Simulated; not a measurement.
Input

```yaml
crystal:
  lattice:
    - [3.4889832441, 0.0, 0.0]
    - [0.0, 3.4889832441, 0.0]
    - [0.0, 0.0, 3.4889832441]
  atoms:
    - { symbol: Na, position: [0.0, 0.0, 0.0] }
hamiltonian:
  xc: rpbe
  pseudopotentials:
    kind: paw
    paw:
      Na: "pseudopotentials/Na.paw"
basis:
  ecutwfc: 420
  fft_grid_basis: typed
kpoints:
  mp_grid: { grid: [15, 15, 15], shift: [0, 0, 0] }
magnetization:
  spin_polarized: false
scf:
  occupations: { method: fermi_dirac, width: 0.1 }
output:
  write_density: true
  write_potential: true
  elf: true
  volumetric_format: npy
```

Output

```
Engine: dft, aarch64-unknown-linux-gnu
Pseudopotentials: kind: paw
Pseudopotential: Na, paw, valence charge 9, recommended cutoff 420 eV (normal) 
Functional definition: RPBE
  parameter kappa = 0.804
  parameter beta = 0.06672455060314922
  exchange = rpbe_x(kappa = kappa, mu = beta*pi^2/3)
  correlation = pbe_c(beta = beta)
Crystal: 1 atoms, lattice volume = 42.471 Å³
Basis set: ecut = 420 eV, 799 PW (Γ)
Bands: 9, of which v1, the nominal top of the filled ones, is band 5 counted from 1 (4 counted from 0)
Symmetry: 48 space group operations
Space group: Pm-3m (ITA 221), of the structure as read, at distance tolerance 3.5e-5 Å
k-points: 120 of 3375
Non-local potential: Na, projectors of the file, l = 0: 3, l = 1: 2, l = 2: 1
PAW form: soft (Blöchl's): semilocal exchange-correlation on the pseudo side does not see the compensation charge
PAW frozen core: Na, regenerated for the run's functional, and the local potential with it (the file was generated under x = pbe(κ = 0.804, μ = 0.2195149727645171), c = pbe(β = 0.06672455060314922))
PAW one-centre angular grid: Na, 110 points (default); XC on 64 Gauss nodes
Initial density: superposition of atomic densities (neutral atoms: chi_scale 0, normalization atom), corrected by the library's trained network
Initial wavefunctions: pseudopotential atomic-orbital guess
Functional: x = rpbe, c = pbe(β = 0.06672455060314922)
SCF iter   1: F=—  HF=-1488.997104 eV  |F-HF|=—  |Δ(HF+E_count)|=         —  Δρ=1.97e-3  dr2=1.17e-3  ethr=1.77e-3  ⟨swp⟩=5.3  Hψ=6946  notcnv=0
SCF iter   2: F=—  HF=-1488.996754 eV  |F-HF|=—  |Δ(HF+E_count)|=   3.50e-4  Δρ=6.82e-4  dr2=3.89e-4  ethr=1.30e-5  ⟨swp⟩=2.1  Hψ=2510  notcnv=0
SCF iter   3: F=—  HF=-1488.996831 eV  |F-HF|=—  |Δ(HF+E_count)|=   7.70e-5  Δρ=3.03e-4  dr2=5.99e-5  ethr=4.32e-6  ⟨swp⟩=1.0  Hψ=1074  notcnv=0
SCF iter   4: F=—  HF=-1488.996841 eV  |F-HF|=—  |Δ(HF+E_count)|=   1.06e-5  Δρ=1.16e-5  dr2=6.32e-8  ethr=6.66e-7  ⟨swp⟩=1.4  Hψ=1128  notcnv=0  defer=1
iter 5 did not close the SCF: its close was put off for the readings that it lacked (scf_convergence_deferred on its scf_iter line)
SCF iter   5: F=-1488.996842 eV  HF=-1488.996842 eV  |F-HF|=1.73e-9  |Δ(HF+E_count)|=   1.50e-7  Δρ=3.62e-6  dr2=2.23e-9  ethr=7.03e-10  ⟨swp⟩=2.0  Hψ=1647  notcnv=0  defer=1
SCF iter   6: F=-1488.996842 eV  HF=-1488.996842 eV  |F-HF|=3.27e-11  |Δ(HF+E_count)|=  8.80e-10  Δρ=4.49e-7  dr2=2.87e-11  ethr=2.47e-11  ⟨swp⟩=1.1  Hψ=3254  notcnv=0
SCF 1 converged in 6 iterations: F = -1488.996842 eV  dr2 = 2.87e-11
SCF converged after 6 iterations
Free energy (F): -1488.996842 eV
Harris-Foulkes:  -1488.996842 eV  (|F-HF|=3.27e-11)
Internal energy: -1488.979559 eV  (E = F + TS)
E sigma→0 (E₀):  -1488.988200 eV
Entropy (-TS):   -0.017283 eV (-17.283 meV/atom)
Fermi energy:    1.309707 eV
--- Per-component energies (eV) ---
  E_band       = -247.164629
  E_kinetic    = 120.017910
  E_local      = -1497.529154  (includes V_loc(G=0)·N_el)
  E_nonlocal   = 114.715971
  E_hartree    = 552.089677
  E_xc         = -38.587859
  E_vxc        = -49.225744  (∫ρ·V_xc dr)
  E_paw        = -265.405072  (= ΣΔE_a)
  E_vpaw       = -39.323076  (= ΣTr[D̂ρ^β])
  E_aug_tail   = -0.000037  (compensation charges beyond the density's cutoff)
  E_ewald      = -474.255975
  E_core_change = -0.025019  (= ΣΔE_core)
  E_smearing   = -0.017283  (= −TS)
  E_closure    = -0.000000  (closes the sum)
  Σ components = -1488.996842   (vs F -1488.996842, Δ=0.00e0)
--- Band table (eV; the first three rows and the last of 120) ---
  k-point 0: bands = ["-52.0988", "-23.8372", "-23.8372", "-23.8372", "-1.6873", "9.2557", "9.2557", "10.4055", "10.4055"]
  k-point 1: bands = ["-52.0988", "-23.8388", "-23.8371", "-23.8371", "-1.6308", "8.4527", "9.3077", "10.4521", "10.4521"]
  k-point 2: bands = ["-52.0986", "-23.8433", "-23.8367", "-23.8367", "-1.4617", "7.2304", "9.4635", "10.5918", "10.5918"]
  k-point 119: bands = ["-52.0943", "-23.8651", "-23.8650", "-23.8650", "6.0637", "6.6302", "6.6302", "7.3902", "7.3902"]
```

Cost: the run behind this took 1.2 s of wall time on 2 threads (processor not recorded). The program was a development build.
